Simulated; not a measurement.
**EuO (Pm-3m): compression over a wide range**

The task here is to estimate one member of a computed series from the others.

Program: an electronic-structure code. Level of theory: DFT PBE, scalar-relativistic, plane waves, PAW. These are calculated values, not measurements.

**The system as given**

It takes space group Pm-3m (No. 221, cubic). Conventional cell: a = 3.092 Å, b = 3.092 Å, c = 3.092 Å, α = 90.00°, β = 90.00°, γ = 90.00°. Eu (site symmetry m-3m) is surrounded by 8 O at 2.68 Å. O (site symmetry m-3m) is surrounded by 8 Eu at 2.68 Å.

Structure file:

```cif
data_structure
_symmetry_space_group_name_H-M 'P 1'
_symmetry_Int_Tables_number 1
_cell_length_a 3.0915
_cell_length_b 3.0915
_cell_length_c 3.0915
_cell_angle_alpha 90.000
_cell_angle_beta 90.000
_cell_angle_gamma 90.000
_cell_volume 29.55
loop_
_atom_site_label
_atom_site_type_symbol
_atom_site_fract_x
_atom_site_fract_y
_atom_site_fract_z
_atom_site_occupancy
Eu1 Eu 0.00000 0.00000 0.00000 1
O1 O 0.50000 0.50000 0.50000 1
```

An earlier run at PBE left this cell at 14.774 Å³/atom and 0.00 GPa (12×12×12 mesh).

Set-up of the first run:

File input.yaml:

```yaml
crystal:
  lattice:
    - [3.0497476731, 0.0, 0.0]
    - [0.0, 3.0497476731, 0.0]
    - [0.0, 0.0, 3.0497476731]
  atoms:
    - { symbol: Eu, position: [0.0, 0.0, 0.0], spin: 7.4 }
    - { symbol: O, position: [0.5, 0.5, 0.5] }
basis:
  ecutwfc: 420
  ecutrho_ratio: 4
kpoints:
  mp_grid: { grid: [12, 12, 12] }
hamiltonian:
  xc: pbe
scf:
  occupations: { method: gaussian, width: 0.05 }
output:
  forces: true
  stress: true
  eigenvalues: true
  populations: true
magnetization:
  spin_polarized: true
```

Run with:

```
$ dft run input.yaml --threads 2 --pin off --max-ram 5120MiB --backend cpu --events-out ev --progress --plain --runs-dir out
```

Steps of the session up to this table: Volume × 0.96; Volume × 1.04; Volume × 0.92; Volume × 0.88; Volume × 0.84; Volume × 0.8; Volume × 0.76; Volume × 0.72.

One table of the session follows, with a row left open; its other results are not shown here.

```
volume (Å³/atom)  energy above the lowest (meV/atom)  pressure (GPa)  largest moment (μB)
          10.637                               679.9            71.2                 6.47
          11.228                                   ?               ?                    ?
          11.819                               286.3            38.1                 6.58
          12.410                               167.3            26.7                 6.62
          13.001                                86.5            17.6                 6.65
          13.592                                35.3            10.3                 6.68
          14.183                                 8.2             4.6                 6.71
          14.774                                 0.0             0.0                 6.73
          15.365                                 6.9            -3.6                 6.75
```

Q: Estimate the row for volume (Å³/atom) = 11.228 from the others.

Worked estimate for «energy above the lowest (meV/atom)». A straight line through the neighbours (10.637, 679.9) and (11.819, 286.3) gives 679.9 + (286.3 − 679.9) × (11.228 − 10.637) / (11.819 − 10.637) = 483.1; a parabola fitted to 3 rows on both sides gives 457.2.

**Answer.** energy above the lowest (meV/atom): 452.4; pressure (GPa): 52.7; largest moment (μB): 6.53. In «energy above the lowest (meV/atom)» the line misses by +30.7 and the parabola by +4.8.

Limits of these values: Other structures may be lower in enthalpy at these pressures. No U or exact exchange acts on the open f shell of Eu, so the metal found here may be the functional's error. Warnings in the runs' records: given moment on shells.

Timing: 9 of the runs behind this (PBE single point; inputs of 2 atoms) took 8.8 to 12 s of wall time each (median 9.5 s), on 2 threads of Arm Neoverse N1. The hosts were shared with other jobs. The program was a development build.
